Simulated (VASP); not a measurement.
# Si2Ni in VASP: a series of runs, part 2 of 3

VASP 6.6.1. Earlier steps stand in the parts before.

### Step 4. Work function, PBE

Input file INCAR:

```
PREC = Accurate
ENCUT = 520
EDIFF = 1E-6
ISMEAR = 1
SIGMA = 0.1
LREAL = False
LASPH = True
NELM = 150
ALGO = Normal
ISIF = 2
LWAVE = False
LCHARG = True
LDIPOL = True
IDIPOL = 3
DIPOL = 0.5 0.5 0.500
GGA = PE
LVHAR = True
LVACPOTAV = True
KPAR = 2
```

Input file KPOINTS:

```
regular mesh
0
Gamma
  15 15 1
```

Input file POSCAR:

```
Si2Ni                                   
1.0
    3.8668983000      0.0000000000      0.0000000000
   -1.9334491000      3.3488322000      0.0000000000
    0.0000000000      0.0000000000     30.6252887400
  Si              Ni            
     4     2
Direct
     0.6666669999999968    0.3333330000000032    0.4280994112633844
     0.0000000000000000    0.0000000000000000    0.4728383888148167
     0.3333340000000007    0.6666659999999993    0.5271649111851863
     0.6666669999999968    0.3333330000000032    0.5719005887366158
     0.3333340000000007    0.6666659999999993    0.4503168218515196
     0.0000000000000000    0.0000000000000000    0.5496798781484774
```

Potentials or basis: VASP PAW PBE potentials, release 64 (Si, Ni).

Launch:

```sh
cat potpaw_PBE.64/Si/POTCAR potpaw_PBE.64/Ni/POTCAR > POTCAR
mpirun -np 2 vasp_std > vasp.out
```

OUTCAR:

```text
PREC = Accurate
   ENCUT = 520
   EDIFF = 1E-6
   ISMEAR = 1
   LREAL = False
   LASPH = True
   NELM = 150
   ISIF = 2
   GGA = PE

 ion  position               nearest neighbor table
   1  0.667  0.333  0.428-   5 2.33   5 2.33   5 2.33   2 2.62   2 2.62   2 2.62
   2  0.000  0.000  0.473-   5 2.34   5 2.34   5 2.34   6 2.35   1 2.62   1 2.62   1 2.62   3 2.78
                             3 2.78   3 2.78
   3  0.333  0.667  0.527-   6 2.34   6 2.34   6 2.34   5 2.35   4 2.62   4 2.62   4 2.62   2 2.78
                             2 2.78   2 2.78
   4  0.667  0.333  0.572-   6 2.33   6 2.33   6 2.33   3 2.62   3 2.62   3 2.62
   5  0.333  0.667  0.450-   1 2.33   1 2.33   1 2.33   2 2.34   2 2.34   2 2.34   3 2.35
   6  0.000  0.000  0.550-   4 2.33   4 2.33   4 2.33   3 2.34   3 2.34   3 2.34   2 2.35

  LATTYP: Found a hexagonal cell.
 ALAT       =     3.8668983000
[... 815 lines left out ...]
  external PRESSURE =      -5.5359179 kB  Pullay stress =       0.0000000 kB

 VOLUME and BASIS-vectors are now :
 -----------------------------------------------------------------------------
  energy-cutoff  :      520.00
  volume of cell :      396.59
      direct lattice vectors                 reciprocal lattice vectors
     3.866898300  0.000000000  0.000000000     0.258605198  0.149305775  0.000000000
    -1.933449100  3.348832200  0.000000000     0.000000000  0.298611558  0.000000000
     0.000000000  0.000000000 30.625288740     0.000000000  0.000000000  0.032652753

 POSITION                                       TOTAL-FORCE (eV/Angst)
 -----------------------------------------------------------------------------------
      1.93345      1.11628     13.11067        -0.000000      0.000000      0.012703
      0.00000      0.00000     14.48081        -0.000000      0.000000      0.000309
      0.00000      2.23255     16.14458         0.000000     -0.000000     -0.000309
      1.93345      1.11628     17.51462        -0.000000     -0.000000     -0.012703
      0.00000      2.23255     13.79108         0.000000     -0.000000     -0.011336
      0.00000      0.00000     16.83410        -0.000000      0.000000      0.011336
 -----------------------------------------------------------------------------------
    total drift:                               -0.000143      0.000082      0.010252

  FREE ENERGIE OF THE ION-ELECTRON SYSTEM (eV)
  ---------------------------------------------------
  free  energy   TOTEN  =       -33.0500013132 eV

  energy  without entropy=      -33.0473818560  energy(sigma->0) =      -33.04912816

 vacuum level on the upper side and lower side of the slab         2.932         2.932
```

OSZICAR:

```text
N       E                     dE             d eps       ncg     rms          rms(c)
DAV:   1     0.216848857410E+03    0.21685E+03   -0.12621E+04  1188   0.123E+03
DAV:   2    -0.185627419576E+02   -0.23541E+03   -0.23023E+03  1462   0.287E+02
DAV:   3    -0.365134735545E+02   -0.17951E+02   -0.17729E+02  1392   0.101E+02
[... 18 lines left out ...]
DAV:  22    -0.330499788087E+02   -0.16199E-04   -0.51290E-07   822   0.761E-03    0.113E-03
DAV:  23    -0.330499924703E+02   -0.13662E-04   -0.71860E-07   916   0.520E-03    0.126E-03
DAV:  24    -0.330499965472E+02   -0.40769E-05   -0.77867E-08   846   0.188E-03    0.287E-04
DAV:  25    -0.330500004024E+02   -0.38551E-05   -0.13400E-07   822   0.166E-03    0.324E-04
DAV:  26    -0.330500013132E+02   -0.91084E-06   -0.24232E-08   756   0.105E-03
   1 F= -.33050001E+02 E0= -.33049128E+02  d E =-.261946E-02
```

Wall time 3 min (2 MPI ranks of Intel Xeon 6975P-C (Granite Rapids), shared host); peak memory 0.59 GiB.

What came out:

```
Free energy                     : -33.0500 eV
Largest force                   : 0.013 eV/Å
Band gap on the k mesh          : none (metal or under the smearing width)
Work function of the upper face : 4.55 eV
Work function of the lower face : 4.55 eV
```

Forces in eV/Å, atoms in the order of the input:
```
Si   0.000  0.000  0.013
Si   0.000  0.000  0.000
Si   0.000  0.000  0.000
Si   0.000  0.000 -0.013
Ni   0.000  0.000 -0.011
Ni   0.000  0.000  0.011
```

### Step 5. Work function, PBE

INCAR is that of step 4.

Input file KPOINTS:

```
regular mesh
0
Gamma
  3 3 1
```

POSCAR is that of step 4.

Potentials or basis: VASP PAW PBE potentials, release 64 (Si, Ni).

Launch:

```sh
cat potpaw_PBE.64/Si/POTCAR potpaw_PBE.64/Ni/POTCAR > POTCAR
mpirun -np 2 vasp_std > vasp.out
```

OUTCAR:

```text
PREC = Accurate
   ENCUT = 520
   EDIFF = 1E-6
   ISMEAR = 1
   LREAL = False
   LASPH = True
   NELM = 150
   ISIF = 2
   GGA = PE

 ion  position               nearest neighbor table
   1  0.667  0.333  0.428-   5 2.33   5 2.33   5 2.33   2 2.62   2 2.62   2 2.62
   2  0.000  0.000  0.473-   5 2.34   5 2.34   5 2.34   6 2.35   1 2.62   1 2.62   1 2.62   3 2.78
                             3 2.78   3 2.78
   3  0.333  0.667  0.527-   6 2.34   6 2.34   6 2.34   5 2.35   4 2.62   4 2.62   4 2.62   2 2.78
                             2 2.78   2 2.78
   4  0.667  0.333  0.572-   6 2.33   6 2.33   6 2.33   3 2.62   3 2.62   3 2.62
   5  0.333  0.667  0.450-   1 2.33   1 2.33   1 2.33   2 2.34   2 2.34   2 2.34   3 2.35
   6  0.000  0.000  0.550-   4 2.33   4 2.33   4 2.33   3 2.34   3 2.34   3 2.34   2 2.35

  LATTYP: Found a hexagonal cell.
 ALAT       =     3.8668983000
 C/A-ratio  =     7.9198588543

  Lattice vectors:

 A1 = (   3.8668983000,   0.0000000000,   0.0000000000)
 A2 = (  -1.9334491000,   3.3488322000,   0.0000000000)
 A3 = (   0.0000000000,   0.0000000000,  30.6252887400)

Analysis of symmetry for initial positions (statically):
=====================================================================
 Subroutine PRICEL returns:
 Original cell was already a primitive cell.

 Routine SETGRP: Setting up the symmetry group for a
 hexagonal supercell.

 Subroutine GETGRP returns: Found 12 space group operations
 (whereof  6 operations were pure point group operations)
 out of a pool of 24 trial point group operations.

The static configuration has the point symmetry C_3v.
 The point group associated with its full space group is D_3d.

Analysis of symmetry for dynamics (positions and initial velocities):
=====================================================================
 Subroutine PRICEL returns:
 Original cell was already a primitive cell.

 Routine SETGRP: Setting up the symmetry group for a
 hexagonal supercell.

 Subroutine GETGRP returns: Found 12 space group operations
 (whereof  6 operations were pure point group operations)
 out of a pool of 24 trial point group operations.
[... 118 lines left out ...]
   LRPA    =     F    only Hartree local field effects (RPA)
 non-spin polarized calculation
 Methfessel and Paxton  Order N= 1 SIGMA  =   0.10
  energy-cutoff  :      520.00
  volume of cell :      396.59
 maximum number of plane-waves:     10755
 NGX is ok and might be reduce to    30
   NGX = 15   NGY = 15   NGZ =113

 dipolmoment           0.000000      0.000000      0.000004 electrons x Angstroem

 number of electron      36.0000009 magnetization

 dipolmoment           0.000000      0.000000     -0.000033 electrons x Angstroem

 Free energy of the ion-electron system (eV)
  ---------------------------------------------------
  ext. energy  EPLUGINS =         0.00000000
  ---------------------------------------------------
  free energy    TOTEN  =       -32.77289134 eV

  energy without entropy =      -32.76977436  energy(sigma->0) =      -32.77185235

 E-fermi :  -1.5658     XC(G=0):  -2.9195

 val. band max:       -1.6095703954   @ k =   0.0000   0.0000   0.0000
 cond. band min:      -1.5023844985   @ k =   0.3333  -0.0000   0.0000
 fundamental gap:      0.1071858969
 Fermi energy:        -1.5657751882

 k-point     1 :       0.0000    0.0000    0.0000
  band No.  band energies     occupation
      1     -14.4123      2.00000
      2     -12.6407      2.00000
      3      -8.8455      2.00000
      4      -6.3528      2.00000
      5      -6.3528      2.00000
      6      -6.1938      2.00000
[... 64 lines left out ...]
     21       1.5415      0.00000
     22       1.5419      0.00000

------------------------ aborting loop because EDIFF is reached ----------------------------------------

  FORCE on cell =-STRESS in cart. coord.  units (eV):
  Direction    XX          YY          ZZ          XY          YZ          ZX
  --------------------------------------------------------------------------------------
  -------------------------------------------------------------------------------------
  Total       -2.4683261     -2.4683262     -0.1799110     -0.0000000      0.0000000     -0.0000000
  in kB       -9.9718743     -9.9718745     -0.7268286     -0.0000001      0.0000000     -0.0000000
  external PRESSURE =      -6.8901925 kB  Pullay stress =       0.0000000 kB

 VOLUME and BASIS-vectors are now :
 -----------------------------------------------------------------------------
  energy-cutoff  :      520.00
  volume of cell :      396.59
      direct lattice vectors                 reciprocal lattice vectors
     3.866898300  0.000000000  0.000000000     0.258605198  0.149305775  0.000000000
    -1.933449100  3.348832200  0.000000000     0.000000000  0.298611558  0.000000000
     0.000000000  0.000000000 30.625288740     0.000000000  0.000000000  0.032652753

 POSITION                                       TOTAL-FORCE (eV/Angst)
 -----------------------------------------------------------------------------------
      1.93345      1.11628     13.11067        -0.000000      0.000000      0.003813
      0.00000      0.00000     14.48081         0.000000     -0.000000      0.235068
      0.00000      2.23255     16.14458        -0.000000      0.000000     -0.235068
      1.93345      1.11628     17.51462         0.000000     -0.000000     -0.003813
      0.00000      2.23255     13.79108         0.000000     -0.000000     -0.079410
      0.00000      0.00000     16.83410        -0.000000      0.000000      0.079410
 -----------------------------------------------------------------------------------
    total drift:                               -0.000131      0.000076      0.009972

  FREE ENERGIE OF THE ION-ELECTRON SYSTEM (eV)
  ---------------------------------------------------
  free  energy   TOTEN  =       -32.7728913392 eV

  energy  without entropy=      -32.7697743621  energy(sigma->0) =      -32.77185235

 vacuum level on the upper side and lower side of the slab         2.918         2.919
```

stdout:

```text
POSCAR found type information on POSCAR SiNi
 POSCAR found :  2 types and       6 ions
 scaLAPACK will be used
 LDA part: xc-table for (Slater+PW92), standard interpolation
 POSCAR, INCAR and KPOINTS ok, starting setup
 FFT: planning ... GRIDC
 FFT: planning ... GRID_SOFT
 FFT: planning ... GRID
 WAVECAR not read
 entering main loop
 -----------------------------------------------------------------------------
|                                                                             |
|           W    W    AA    RRRRR   N    N  II  N    N   GGGG   !!!           |
|           W    W   A  A   R    R  NN   N  II  NN   N  G    G  !!!           |
|           W    W  A    A  R    R  N N  N  II  N N  N  G       !!!           |
|           W WW W  AAAAAA  RRRRR   N  N N  II  N  N N  G  GGG   !            |
|           WW  WW  A    A  R   R   N   NN  II  N   NN  G    G                |
|           W    W  A    A  R    R  N    N  II  N    N   GGGG   !!!           |
|                                                                             |
|     Did not find any points to average over, which means that no vacuum     |
|     field-free region was found. Please increase the size of  your cell     |
|     in the dimension of the dipole correction to obtain accurate            |
|     workfunction values.                                                    |
|                                                                             |
 -----------------------------------------------------------------------------
```

Wall time 48 s (2 MPI ranks of Intel Xeon 6975P-C (Granite Rapids), shared host); peak memory 0.45 GiB.

What came out:

| Item | Value |
| --- | --- |
| Free energy | -32.7729 eV |
| Largest force | 0.235 eV/Å |
| Band gap on the k mesh | none (metal or under the smearing width) |
| Work function of the upper face | 4.48 eV |
| Work function of the lower face | 4.48 eV |

Forces on the atoms (eV/Å):
```
Si   0.000  0.000  0.004
Si   0.000  0.000  0.235
Si   0.000  0.000 -0.235
Si   0.000  0.000 -0.004
Ni   0.000  0.000 -0.079
Ni   0.000  0.000  0.079
```

Caveat: the k mesh is coarse (spacing up to 0.63 Å⁻¹), so the values aren't converged. Spin polarisation is off, so any magnetic state and its effect on volume and gap are missing.

(Continued in part 3 of 3.)
